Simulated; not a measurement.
Computed with DFT PBE, scalar-relativistic, plane waves, PAW. All cells share a 420 eV cutoff and Γ-centred k meshes spaced at most about 0.3 Å⁻¹ (about 0.25 or finer for metals, 2π included). No spin polarisation.

Temperature and zero-point effects are left out.

Question: Order these relaxed structures of LaB₆ by energy, lowest first, with the energy over the lowest of them.
1.

```xyz
7
Lattice="-2.5628 2.5628 2.5628 2.5628 -2.5628 2.5628 2.5628 2.5628 -2.5628" Properties=species:S:1:pos:R:3 pbc="T T T"
La    0.0000    0.0000    0.0000
B     2.5628    1.2814    0.0000
B     1.2814    2.5628    0.0000
B     1.2814    0.0000    2.5628
B     2.5628    0.0000    1.2814
B     0.0000    2.5628    1.2814
B     0.0000    1.2814    2.5628
```

2.

```xyz
7
Lattice="4.1549 0.0000 0.0000 0.0000 4.1549 0.0000 0.0000 0.0000 4.1549" Properties=species:S:1:pos:R:3 pbc="T T T"
La    2.0774    2.0774    2.0774
B     2.9077    0.0000    0.0000
B     1.2472    0.0000    0.0000
B     0.0000    0.0000    2.9077
B     0.0000    0.0000    1.2472
B     0.0000    1.2472    0.0000
B     0.0000    2.9077    0.0000
```

Answer: 2 (0 meV/atom), 1 (458 meV/atom). Forms: cell 2 Pm-3m; cell 1 Im-3m. Counting B atoms around La (those within 1.25 times the shortest such distance or 1.15 times the sum of covalent radii, 1.27 where that leaves under three): cell 2 has La 24; cell 1 has La 24. Cell 2 and cell 1 both hold B–B bonds in all directions. Origin: cell 1, invented; cell 2, reached from a cell as deposited in COD, among other starts.

Cells relaxed within their symmetry can be saddle points. Some candidate types were left out of the draw beforehand, so a known form may be missing.
